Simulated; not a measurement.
Computed with DFT PBE, scalar-relativistic, plane waves, PAW. Cutoff 420 eV, Γ-centred meshes of about 0.25 Å⁻¹ or finer for metals and 0.3 Å⁻¹ for insulators (2π included), Gaussian smearing. No spin polarisation.

All energies are static (0 K, no zero-point motion).

Two forms of Cd₂TeSe₅ were relaxed alike.

A.

```cif
data_structure
_symmetry_space_group_name_H-M 'C2/m'
_symmetry_Int_Tables_number 12
_cell_length_a 8.3137
_cell_length_b 5.6949
_cell_length_c 8.3838
_cell_angle_alpha 90.000
_cell_angle_beta 94.504
_cell_angle_gamma 90.000
_cell_volume 395.71
loop_
_atom_site_label
_atom_site_type_symbol
_atom_site_symmetry_multiplicity
_atom_site_Wyckoff_symbol
_atom_site_fract_x
_atom_site_fract_y
_atom_site_fract_z
_atom_site_occupancy
Cd1 Cd 4 i 0.26405 0.00000 0.74622 1
Te1 Te 2 a 0.00000 0.00000 0.00000 1
Se1 Se 2 c 0.00000 0.00000 0.50000 1
Se2 Se 2 b 0.50000 0.00000 0.00000 1
Se3 Se 2 d 0.50000 0.00000 0.50000 1
Se4 Se 4 i 0.22771 0.00000 0.28380 1
```

B.

```cif
data_structure
_symmetry_space_group_name_H-M 'Pmm2'
_symmetry_Int_Tables_number 25
_cell_length_a 4.3955
_cell_length_b 4.6042
_cell_length_c 14.3884
_cell_angle_alpha 90.000
_cell_angle_beta 90.000
_cell_angle_gamma 90.000
_cell_volume 291.19
loop_
_atom_site_label
_atom_site_type_symbol
_atom_site_symmetry_multiplicity
_atom_site_Wyckoff_symbol
_atom_site_fract_x
_atom_site_fract_y
_atom_site_fract_z
_atom_site_occupancy
Cd1 Cd 1 a 0.00000 0.00000 0.01182 1
Cd2 Cd 1 d 0.50000 0.50000 0.00524 1
Te1 Te 1 a 0.00000 0.00000 0.36916 1
Se1 Se 1 b 0.00000 0.50000 0.11845 1
Se2 Se 1 c 0.50000 0.00000 0.90045 1
Se3 Se 1 c 0.50000 0.00000 0.46501 1
Se4 Se 1 d 0.50000 0.50000 0.62772 1
Se5 Se 1 b 0.00000 0.50000 0.70216 1
```

Question: Which form is favoured at zero pressure, and by what margin per atom?

Answer: A is lower, by 53 meV/atom. A has space group C2/m (No. 12), 24.7 Å³/atom and no gap on its mesh; B has space group Pmm2 (No. 25), 36.4 Å³/atom and a gap of 0.23 eV. Counting Se atoms around Cd and Te (those within 1.25 times the shortest such distance or 1.15 times the sum of covalent radii), A has Cd 5, Te 4 and B has Cd 4, Te 2. B holds Se–Se chains (shortest 2.44 Å); in A the shortest Se–Se distance is 2.72 Å, near bonding range too. In A, around Cd lie 5 Se at 2.78–2.96 Å and 1 Te at 3.17 Å; Te is surrounded by 4 Se at 2.85–2.92 Å and 2 Cd at 3.17 Å; Se on a site of symmetry 2/m has 4 Se at 2.72–2.85 Å and 2 Cd at 2.89 Å; 3 more sites not described. In B, Cd on its first site is surrounded by 4 Se at 2.72–2.77 Å and 4 Cd at 3.18 Å; Te is surrounded by 2 Se at 2.59 Å; Se on its first site is surrounded by 4 Cd at 2.74–2.77 Å; 5 more sites not described. Both come from trial cells of a structure search, whose lowest cell (I4/m, 25.8 Å³/atom) lies 40 meV/atom below the lower of the two.

No dispersion correction is applied, so the spacing and binding between layers, chains or molecules are poorly described (Pmm2), and this can change margins and order among such cells. These runs have no spin–orbit coupling, which can matter for Te. Kohn–Sham gaps at this level usually fall short of measured ones. The missing spin–orbit coupling can work the other way here. Small gaps are read on the mesh alone, and bands can cross between its points. Cells relaxed within their symmetry can be saddle points. Some candidate types were left out of the draw beforehand, so a known form may be missing.

Run times: 3 of the runs behind this (PBE cell relaxation; inputs of 8 atoms) needed 2.5 to 13 min of wall time each, on one thread of Intel Xeon at 2.7 GHz. Launch command: `dft run input.yaml --threads 1 --pin off --max-ram 2560MiB --backend cpu --events-out ev --progress --plain --runs-dir out`. The hosts were shared, and the program was a development build.
